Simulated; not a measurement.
**How settings move the G0W0 gap of Ga2AsP (ordering on wurtzite)**

An ordered 4-atom cell of Ga2AsP on the wurtzite lattice (P3m1), relaxed with r2SCAN; one-shot G0W0 without spin-orbit coupling. The calculation is spin-unpolarised, and the structure need not be a phase that has been made.

```xyz
4
Lattice="3.9184 0.0000 0.0000 -1.9592 3.3934 0.0000 0.0000 0.0000 6.4588" Properties=species:S:1:pos:R:3 pbc="T T T"
P     1.9592    1.1311   -0.0009
As    0.0000    2.2623    3.2219
Ga    1.9592    1.1311    4.0879
Ga    0.0000    2.2623    0.7646
```

Gaps are read over the mesh points alone. G0W0 values are finite-basis, finite-mesh values.
```
start  potentials      frequency model   mesh  empty bands  screening cutoff (eV)  Kohn-Sham gap (eV)  G0W0 gap (eV)       rough cost
  PBE         PAW  contour deformation  6×6×2          139                     80                0.89           1.56   2 core-minutes
  PBE         PAW  contour deformation  6×6×2          323                    140                0.89           1.57  11 core-minutes
HSE06         PAW  contour deformation  6×6×2          323                    140                1.66           1.92  17 core-minutes
  LDA         PAW  contour deformation  6×6×2          323                    140                0.73           1.46  12 core-minutes
```

Over the mesh points the PBE gap of 0.89 eV becomes a quasiparticle gap of 1.57 eV (direct at Γ), a change of +0.68 eV. Renormalisation factors Z lie between 0.72 and 0.78.

Raising bands and cutoff together moves the gap by +0.01 eV (80 to 140 eV); the last step is small, which bounds nothing strictly. Starting from HSE06 (1.66 eV against PBE's 0.89 eV) gives 1.92 eV, +0.35 eV from G0W0@PBE at the same screening cutoff. Starting from LDA (0.73 eV against PBE's 0.89 eV) gives 1.46 eV, -0.11 eV from G0W0@PBE at the same screening cutoff. On these meshes the dielectric constant comes out too large, which adds an error that these runs don't bound.

With a shallow d shell on the cation, G0W0 converges slowly in bands and cutoff, so these values are in doubt.

Hardware used for the timed runs behind this: 2 threads of Arm Neoverse V2. The hosts were shared with other jobs. The program was a development build.
